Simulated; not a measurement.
A crystal relaxed with r2SCAN has space group P6_3/mmc (No. 194) and a = 4.117 Å, c = 4.859 Å.

| atom | site | x | y | z |
| --- | --- | --- | --- | --- |
| Ag | 2c | 0.3333 | 0.6667 | 0.2500 |
| Xx | 2d | 0.6667 | 0.3333 | 0.2500 |

The r2SCAN gap is indirect, 0.23 eV (H to Γ), below the direct gap of 0.67 eV at Γ. With HSE06 the valence top lies at H and the conduction bottom at Γ, 1.70 eV higher; the smallest vertical gap, at Γ, is 2.15 eV. Meshes: r2SCAN 12×12×6, HSE06 6×6×4.

Task: Which element is Xx?
A. Cl
B. I
C. H
D. F

Result: D. Xx is F: AgF (h-MgO type). Ag has 5 F at 2.38–2.43 Å; F has 5 Ag at 2.38–2.43 Å.

No spin polarisation. The prototype was imposed, so other structures may be more stable.

The runs are scalar-relativistic, without spin-orbit coupling.

The meshes of the hybrids are coarse, so their gaps aren't converged to the digits shown.

Timing: 6 timed runs behind this (inputs of 4 atoms) needed 6 s to 2.7 min of wall time each (median 19 s), on 2 threads (processor not recorded). For example: r2SCAN single point, 13 s; HSE06 single point, 2.7 min. Each time covers all that its run computed. The program was a development build.
